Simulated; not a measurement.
All numbers below come from an electronic-structure code, DFT PBE, scalar-relativistic, plane waves, PAW. Several structures of AsP2 were relaxed, and the powder pattern of one of them was computed from 10° to 70° in 2θ (λ = 1.5406 Å; lines under 1 % are left out).

Cu Kα1 powder pattern (kinematic, no thermal factors).
2θ (°) (relative intensity): 21.05 (13), 34.72 (66), 40.95 (100), 42.86 (14), 54.74 (4), 62.23 (24), 66.47 (31)

Task: Which structure gives it?
A.

Space group I4/mmm (No. 139). a = 3.530 Å, b = 3.530 Å, c = 10.320 Å, α = 90.00°, β = 90.00°, γ = 90.00°
| atom | site | symmetry | x | y | z |
| --- | --- | --- | --- | --- | --- |
| P | 4e | 4mm | 0.5000 | 0.5000 | 0.1047 |
| As | 2a | 4/mmm | 0.0000 | 0.0000 | 0.0000 |

B.

Space group Pnnm (No. 58). a = 4.982 Å, b = 6.178 Å, c = 3.845 Å, α = 90.00°, β = 90.00°, γ = 90.00°
```
atom  site  symmetry       x       y       z
   P    4g       ..m  0.1717  0.3976  0.0000
  As    2a     ..2/m  0.0000  0.0000  0.0000
```

C.

Space group Fd-3m:1 (No. 227). a = 7.303 Å, b = 7.303 Å, c = 7.303 Å, α = 90.00°, β = 90.00°, γ = 90.00°
```csv
atom,site,symmetry,x,y,z
P,16c,.-3m,0.1250,0.1250,0.1250
As,8b,-43m,0.0000,0.0000,0.5000
```

Result: C. Its strongest line, at 2θ = 40.95°, has d = λ/(2 sin θ) = 2.202 Å and is the (3 1 1) reflection of the conventional Fd-3m cell with a = 7.303 Å. The others have their strongest lines at 17.2° (A); 29.3° (B).

The cells needn't be stable.
